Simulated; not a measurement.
The elements of this relaxed trial crystal are hidden behind letters.

```
lattice vectors (Å)
  -1.5869    1.5869   11.1487
   1.5869   -1.5869   11.1487
   1.5869    1.5869  -11.1487
fractional positions
X 0.3978 0.3978 0.0000
X 0.6022 0.6022 0.0000
Z 0.7961 0.7961 0.0000
Z 0.0000 0.0000 0.0000
Z 0.2039 0.2039 0.0000
Q 0.7051 0.7051 0.0000
Q 0.2949 0.2949 0.0000
Q 0.8980 0.8980 0.0000
Q 0.5000 0.5000 0.0000
Q 0.1020 0.1020 0.0000
```

These are results of an electronic-structure code, DFT PBE, scalar-relativistic, plane waves, PAW, not measurements. Plane waves to 420 eV, a 16×16×16 mesh through Γ for the 10-atom cell and 0.10 eV Gaussian smearing; no spin polarisation.

```
Space group                                  : I4/mmm (No. 139)
Conventional cell                            : a = 3.174 Å, c = 22.297 Å
Volume per atom                              : 11.23 Å³
Density                                      : 7.52 g/cm³
Formation energy                             : +0.25 eV/atom
Gap on the 16×16×16 mesh of the 10-atom cell : 0 eV (the bands overlap slightly)
```

Energies are uncorrected and count from the elements' standard states at the same level.

Question: X is a p-block element of period 5, Z is a p-block element of period 4 and Q is a p-block element of period 2. Which elements are they?

Answer: X = In, Z = Ga, Q = N, so the formula is In2Ga3N5. Density times volume gives a mean mass of 7.52 × 11.23/1.6605 = 50.9 u per atom, and this set has 50.9 u. In has 6 N at 2.24–2.29 Å; Ga on a site of symmetry 4mm is surrounded by 1 N at 2.03 Å and 5 N at 2.24–2.27 Å; N on a site of symmetry 4mm has 1 Ga at 2.03 Å, 4 Ga at 2.24 Å and 1 In at 2.29 Å; 3 more sites not described. Other sets within the hints have nearly the same mass, so mass alone doesn't settle it; this one was computed.

The zero gap may come from the functional, which often closes small gaps. A structure relaxed within its symmetry needn't be a true minimum.

Wall time of the runs with 10 atoms in the input, where recorded: PBE single point (3 runs), 9.9 to 45 s each; PBE cell relaxation (2 runs), 63 s to 9 min each. They ran on 4 threads of Intel Xeon at 2.5 GHz (Skylake/Cascade Lake). Launch command: `dft run input.yaml --threads 4 --pin off --max-ram 8192MiB --backend cpu --events-out ev --progress --plain --runs-dir out`. This isn't a like-for-like benchmark. The hosts were shared, and the program was a development build.
